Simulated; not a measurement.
## Si started on an In site and Si started on an In site, 7.61 Å apart on the ideal sites in spinel MgIn2S4, 56 atoms, charge 0

The calculation used DFT, PBEsol, PAW, plane waves.

Command:

```sh
dft run in.yaml --threads 8 --pin off --max-ram 118750MiB --runs-dir r --events-out ev --progress --plain --backend cuda --devices 0,
```

The input less its lattice and atoms:

```yaml
crystal:
  symmetry: { detect: false }
kpoints:
  mp_grid: { grid: [1, 1, 1], shift: [0.25, 0.25, 0.25] }
hamiltonian:
  xc: pbesol
scf:
  occupations: { method: fermi_dirac, width: 0.01 }
relax:
  f_tol: 0.03
  max_steps: 80
  escape_saddle: false
  adjacent_minimum: "off"
output:
  forces: true
  eigenvalues: true
  populations: true
```

Start:

```
Mg Si S In
1.0
    10.75852    0.00000    0.00000
     0.00000   10.75852    0.00000
     0.00000    0.00000   10.75852
Mg Si S In
8 2 32 14
Direct
  0.87763 0.37396 0.37670
  0.37347 0.87570 0.37210
  0.37494 0.37664 0.87069
  0.12608 0.12550 0.12757
  0.87461 0.87423 0.87201
  0.62143 0.62449 0.12400
  0.62569 0.12487 0.62616
  0.12504 0.62504 0.62404
  0.50137 0.00047 0.99946
  0.49551 0.50021 0.49959
  0.50361 0.01110 0.24472
  0.74205 0.24222 0.24266
  0.50804 0.24234 0.00778
  0.74122 0.01051 0.00581
  0.00698 0.50922 0.24377
  0.23995 0.74344 0.24310
  0.00486 0.74166 0.00834
  0.24200 0.50446 0.00622
  0.00564 0.00506 0.74464
  0.24819 0.24379 0.73975
  0.00675 0.24400 0.50855
  0.24115 0.01042 0.50728
  0.25794 0.25614 0.25333
  0.49034 0.49306 0.25687
  0.49037 0.25570 0.49204
  0.25781 0.49318 0.49256
  0.50889 0.50638 0.74224
  0.74598 0.74288 0.74079
  0.50987 0.73919 0.51053
  0.74130 0.50606 0.50611
  0.75345 0.75850 0.25474
  0.99465 0.99446 0.25992
  0.99238 0.75967 0.49368
  0.75642 0.99175 0.49181
  0.75767 0.25582 0.75822
  0.99082 0.48899 0.75849
  0.98958 0.25806 0.99321
  0.75652 0.49279 0.99140
  0.25443 0.75502 0.75349
  0.49307 0.99319 0.75911
  0.49297 0.75678 0.99215
  0.25579 0.99200 0.99307
  0.75021 0.25024 0.99987
  0.75205 0.00261 0.25205
  0.00091 0.50186 0.00098
  0.25129 0.74748 0.99959
  0.00278 0.99937 0.49826
  0.25498 0.24757 0.49783
  0.24935 0.50229 0.24714
  0.49705 0.25048 0.24794
  0.75227 0.74992 0.49864
  0.24806 0.99903 0.74911
  0.74837 0.49947 0.74848
  0.99718 0.74678 0.24974
  0.99623 0.24699 0.75245
  0.49878 0.74951 0.75118
```

Steps:

```tsv
step	energy less the first (eV)	largest force component (eV/Å)
start	0.000	0.817
1	-0.955	0.259
2	-1.065	0.144
3	-1.092	0.010
```

A structure on the way, about -0.95 eV from the start:

```
Mg Si S In
1.0
    10.75852    0.00000    0.00000
     0.00000   10.75852    0.00000
     0.00000    0.00000   10.75852
Mg Si S In
8 2 32 14
Direct
  0.87515 0.37354 0.37819
  0.37645 0.87522 0.36999
  0.37222 0.37569 0.87226
  0.12860 0.12354 0.12647
  0.87445 0.87658 0.87271
  0.62179 0.62689 0.12657
  0.62124 0.12445 0.62523
  0.13074 0.62628 0.62318
  0.50030 0.00169 0.99853
  0.49987 0.50190 0.50088
  0.50409 0.00294 0.22857
  0.74097 0.24354 0.24335
  0.50124 0.23072 0.00198
  0.72877 0.00191 0.00480
  0.00877 0.50449 0.24266
  0.24332 0.74238 0.24158
  0.00918 0.74348 0.00499
  0.24153 0.51029 0.00811
  0.00835 0.00890 0.74281
  0.23810 0.24277 0.74635
  0.00922 0.24262 0.50783
  0.24371 0.00600 0.50923
  0.25530 0.25788 0.25977
  0.49742 0.49550 0.27067
  0.49592 0.27081 0.49394
  0.27282 0.49612 0.49633
  0.50255 0.50309 0.73174
  0.74320 0.74242 0.74388
  0.50123 0.72991 0.50343
  0.73041 0.50241 0.50355
  0.75631 0.75889 0.25789
  0.99124 0.99118 0.25420
  0.99150 0.75498 0.49124
  0.75422 0.99081 0.49199
  0.75359 0.25600 0.75575
  0.99240 0.49480 0.75308
  0.99147 0.25494 0.99405
  0.75232 0.49157 0.99259
  0.25952 0.75856 0.75693
  0.49574 0.99379 0.76976
  0.49683 0.76935 0.99471
  0.27061 0.99627 0.99564
  0.74619 0.24643 0.99957
  0.74764 0.00180 0.24891
  0.99676 0.50028 0.99648
  0.25345 0.75476 0.99992
  0.99999 0.99924 0.49692
  0.25424 0.25052 0.50450
  0.25415 0.50109 0.25280
  0.49803 0.24826 0.24673
  0.74646 0.74604 0.50064
  0.25200 0.00194 0.75456
  0.74732 0.49922 0.74704
  0.99889 0.74707 0.24744
  0.99657 0.25155 0.75034
  0.50159 0.74924 0.74874
```

End:

```
Mg Si S In
1.0
    10.75852    0.00000    0.00000
     0.00000   10.75852    0.00000
     0.00000    0.00000   10.75852
Mg Si S In
8 2 32 14
Cartesian
  9.3806 4.0357 4.0333
  4.0724 9.4225 4.0396
  4.0724 4.0437 9.4201
  1.3668 1.3420 1.3395
  9.3806 9.4138 9.4118
  6.6764 6.7109 1.3297
  6.6769 1.3334 6.7107
  1.3686 6.7207 6.7185
  5.3754 10.7573 10.7547
  5.3742 5.3792 5.3755
  5.3996 0.0396 2.4458
  7.9645 2.5822 2.5794
  5.3995 2.4484 0.0368
  7.8146 0.0190 0.0173
  0.0912 5.4506 2.6291
  2.6100 8.0072 2.6289
  0.0905 8.0114 0.0704
  2.6553 5.4792 0.0985
  0.0913 0.0713 8.0076
  2.6111 2.6291 8.0082
  0.0931 2.6328 5.4479
  2.6575 0.1011 5.4796
  2.7840 2.7945 2.7941
  5.3500 5.3381 2.9273
  5.3520 2.9309 5.3358
  2.9367 5.3573 5.3554
  5.3999 5.4168 7.8233
  7.9628 7.9614 7.9590
  5.3978 7.8264 5.4154
  7.8135 5.3997 5.3963
  8.1364 8.1260 2.7456
  10.6583 10.6822 2.7412
  10.6589 8.1236 5.3029
  8.0956 10.6554 5.2741
  8.1386 2.7468 8.1234
  10.6584 5.3038 8.1209
  10.6575 2.7448 10.6807
  8.0944 5.2755 10.6516
  2.7832 8.1740 8.1736
  5.3494 10.7179 8.3065
  5.3496 8.3077 10.7149
  2.9343 10.7363 10.7366
  8.0287 2.6480 10.7212
  8.0280 10.7245 2.6464
  10.7549 5.3782 10.7538
  2.7207 8.1073 0.0318
  10.7567 10.7574 5.3737
  2.7234 2.7278 5.4107
  2.7206 5.4094 2.7260
  5.3745 2.6887 2.6857
  8.0286 8.0290 5.3433
  2.7204 0.0313 8.1089
  8.0289 5.3453 8.0244
  10.7520 8.0656 2.6871
  10.7538 2.6870 8.0642
  5.3722 8.0670 8.0648
```

Self-consistency was reached.

Time: 6.2 s of wall time on one NVIDIA GB300 with 8 processor threads, on a host shared with other runs; peak host memory 1.9 GiB.

How much energy did the relaxation gain, and which atom moved most?

1.09 eV in 3 steps, from a start with small random displacements; atom 11 (S) moved 0.20 Å, the median atom 0.07 Å (drift of the whole cell removed).

The one k point has no symmetry partners, which can distort the end along one axis.
